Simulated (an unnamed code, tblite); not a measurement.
# CdSiN2 with GFN1-xTB from a Python script

These are simulated results from tblite 0.8.0, not measurements. The cell was built from a prototype and was relaxed with r2SCAN in plane waves (unnamed code). It may be hypothetical. All runs are without spin polarisation.

Space group P3m1 (No. 156), trigonal; conventional cell a = 3.117 Å, c = 5.745 Å, 12.09 Å³ an atom. Around Cd lie 4 N at 2.15–2.29 Å; around Si lie 4 N at 1.62–1.91 Å; around N lie 3 Si at 1.91 Å and 1 Cd at 2.29 Å; around N lie 1 Si at 1.62 Å and 3 Cd at 2.15 Å.

tblite solves periodic systems at the zone centre alone, so the script builds a cluster of 4×4×2 conventional cells (128 atoms), which folds in a coarse mesh of k points.

Input script:

```python
import json
from ase import Atoms
from ase.build import make_supercell
from ase.units import Bohr, GPa, Hartree
from tblite.interface import Calculator

atoms = Atoms(['Cd', 'Si', 'N', 'N'],
              cell=[[3.11732306, 0.0, 0.0], [-1.55866153, 2.69968096, 0.0], [0.0, 0.0, 5.74458844]],
              scaled_positions=[[0.333333333, 0.666666667, 0.010731011], [0.666666667, 0.333333333, 0.523603472], [0.333333333, 0.666666667, 0.409927769], [0.666666667, 0.333333333, 0.805737747]],
              pbc=True)
cluster = make_supercell(atoms, [[4, 0, 0], [0, 4, 0], [0, 0, 2]])
calc = Calculator('GFN1-xTB', cluster.numbers, cluster.positions / Bohr, lattice=cluster.cell[:] / Bohr, periodic=cluster.pbc)
calc.set('temperature', 0.02 / Hartree)
calc.set('max-iter', 150)
res = calc.singlepoint()
levels = res.get('orbital-energies') * Hartree
nv = round(res.get('orbital-occupations').sum() / 2)
cells = len(cluster) // len(atoms)
out = {'energy_per_cell': res.get('energy') * Hartree / cells, 'homo': levels[nv - 1], 'lumo': levels[nv],
       'stress': (-res.get('virial') * Hartree / cluster.get_volume() / GPa).tolist(), 'charges': res.get('charges')[:len(atoms)].tolist(), 'electrons': 2 * nv / cells}
json.dump(out, open('results.json', 'w'))
for key, value in out.items():
    print(key, value)
```

Command: `python run.py`.

Output:

```
------------------------------------------------------------
  cycle        total energy    energy error   density error
------------------------------------------------------------
      1     -231.6998628454  -2.3231571E+02   1.0800301E+00
      2     -65.48588455263   1.6621398E+02   1.4263792E+00
      3     -270.2370669410  -2.0475118E+02   5.6384278E-01
      4     -290.0534365517  -1.9816370E+01   8.8703022E-02
      5     -288.2508280888   1.8026085E+00   1.2760812E-01
      6     -289.8970555808  -1.6462275E+00   4.2327007E-02
      7     -290.0667807420  -1.6972516E-01   2.3644901E-02
      8     -290.1272931334  -6.0512391E-02   5.2977810E-03
      9     -290.1274067865  -1.1365308E-04   3.3170974E-03
     10     -290.1266635436   7.4324290E-04   4.3957454E-03
     11     -290.1276954772  -1.0319336E-03   2.9368327E-03
     12     -290.1285033652  -8.0788798E-04   1.0665632E-04
     13     -290.1285034449  -7.9740687E-08   7.9574904E-05
     14     -290.1285044210  -9.7610086E-07   4.5321476E-05
     15     -290.1285045220  -1.0099467E-07   1.8952307E-05
------------------------------------------------------------

energy_per_cell -246.71246041313753
homo -13.616830363510607
lumo -13.256253107987943
stress [[8.946205464497615, -0.000536180536004508, 1.961544673668234e-06], [-0.0005361805360047134, 8.945586429203166, -1.134309088868161e-06], [1.9615446734964277e-06, -1.1343090888189443e-06, 17.524467475583364]]
charges [0.13753694194574528, 0.3616160765591453, -0.21258430836017284, -0.28648809353669025]
electrons 16.0
```

The cycle table is in hartree for the whole cluster, and the lines after it are in eV (the energy for one cell). The printed stress is in GPa and positive in compression, and the pressure is its mean diagonal.

GFN1-xTB gives a gap of 0.36 eV. On the same cell, plane-wave PBE (unnamed code, 12×12×4 k points and the special points) gives no gap (an overlap of 0.01 eV at the points read) and r2SCAN no gap at the points read; on shared hosts these took about 11 and 20 core-seconds on the 4-atom cell. It shows a gap where PBE has none, though the cluster may miss the k points where PBE's bands overlap. xTB was fitted to molecules, so gaps, charges and pressures of solids can be far off, and the gap also depends on the size of the cluster.

The same script was run on cells scaled at fixed shape and fractional coordinates:

| volume (Å³/atom) | energy (meV/atom) | pressure (GPa, positive in compression) | gap (eV) |
| --- | --- | --- | --- |
| 10.64 | 211.4 | 37.66 | 1.02 |
| 11.36 | 76.8 | 22.66 | 0.67 |
| 12.09 | 0.0 | 11.81 | 0.36 |
| 12.81 | -34.6 | 4.00 | 0.09 |
| 13.54 | -40.8 | -1.30 | 0.00 |

A Birch-Murnaghan fit puts the minimum at 13.35 Å³/atom, 10.4 % above the given cell, with a bulk modulus of 91.4 GPa at fixed shape.

xTB was fitted mostly to molecules, and a small cluster samples few k points, so gaps, pressures and kinks along a curve can be far from a solid's.

Spin-orbit coupling is left out.
